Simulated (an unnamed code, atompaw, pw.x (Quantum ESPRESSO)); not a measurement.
## Equation-of-state test of one PAW (atompaw) potential (beryllium (Be))

```
Element                 : beryllium
Generator               : atompaw 4.2.0.5
Type                    : PAW
Functional              : PBE
Relativity              : scalar-relativistic
Frozen core             : [He]
Valence charge          : 2
Reference configuration : 2s2 2p0
Partial waves           : 2s (bound): rc 1.65 bohr; 2s channel at 3.1 Ry: rc 3.00 bohr; 2p (bound, empty): rc 3.00 bohr; 2p channel at 2.8 Ry: rc 3.00 bohr; 3d channel at 0.35 Ry: rc 3.00 bohr
Local potential         : troulliermartins scheme with l = 3 at 0 Ry, radius 2.70 bohr
Core correction         : smooth core density matched at 1.90 bohr
Augmentation charge     : besselshape compensation charge, radius 2.25 bohr; PAW radius 3.00 bohr; waves and projectors: custom rrkj gramschmidtortho
```

Atomic tests: cutoffs needed: 6 Ry and 12 Ry (the cutoffs (Ry, on a coarse ladder) from which the occupation-weighted sum of valence levels, in a spherical-Bessel basis at the reference potential, stays within 10 and 1 mRy of its value at 400 Ry); ghost test: no extra level below or beside the all-electron valence levels (s, p, d, f tested) (spherical-Bessel basis up to 400 Ry, 20 bohr box); lowest eigenvalue of the overlap operator: 0.02 (d channel).

Crystal test: fcc Be in pw.x 7.5, no spin, 18³ k-points, Fermi–Dirac smearing 0.01 Ry, cutoffs 40/400 Ry. The lattice is a test structure that the element need not adopt, and mesh and smearing are coarse.

pw.x input:

```
&control
  calculation='scf', prefix='x', pseudo_dir='./', outdir='./tmp', tstress=.true., disk_io='none'
/
&system
  ibrav=0, nat=1, ntyp=1, ecutwfc=40, ecutrho=400, nbnd=8,
  occupations='smearing', smearing='fd', degauss=0.01
/
&electrons
  conv_thr=1e-09, mixing_beta=0.4, electron_maxstep=70
/
ATOMIC_SPECIES
Be 1.0 Be.UPF
CELL_PARAMETERS angstrom
  0.00000000 1.58169236 1.58169236
  1.58169236 0.00000000 1.58169236
  1.58169236 1.58169236 0.00000000
ATOMIC_POSITIONS crystal
Be 0.0000 0.0000 0.0000
K_POINTS automatic
18 18 18 0 0 0
```

```bash
pw.x < Be.scf.in > Be.scf.out
```

Q: How does the run end?

A: Failed (cdiaghg: S matrix not positive definite). The largest radius (3.00 bohr) exceeds half the bond length (2.11 bohr), so the spheres overlap, which is one possible source of error among others. The log shows:

```
Message from routine setup:
     using ibrav=0 with symmetry is DISCOURAGED, use correct ibrav instead
     lattice parameter (alat)  =       4.2270  a.u.
     unit-cell volume          =      53.4063 (a.u.)^3
     number of electrons       =         2.00
     number of Kohn-Sham states=            8
     kinetic-energy cutoff     =      40.0000  Ry
     charge density cutoff     =     400.0000  Ry
     scf convergence threshold =      1.0E-09
     Exchange-correlation= SLA PW PBX PBC
     number of k points=   195  Fermi-Dirac smearing, width (Ry)=  0.0100
     iteration #  1     ecut=    40.00 Ry     beta= 0.40
     Error in routine cdiaghg (30):
     S matrix not positive definite
```
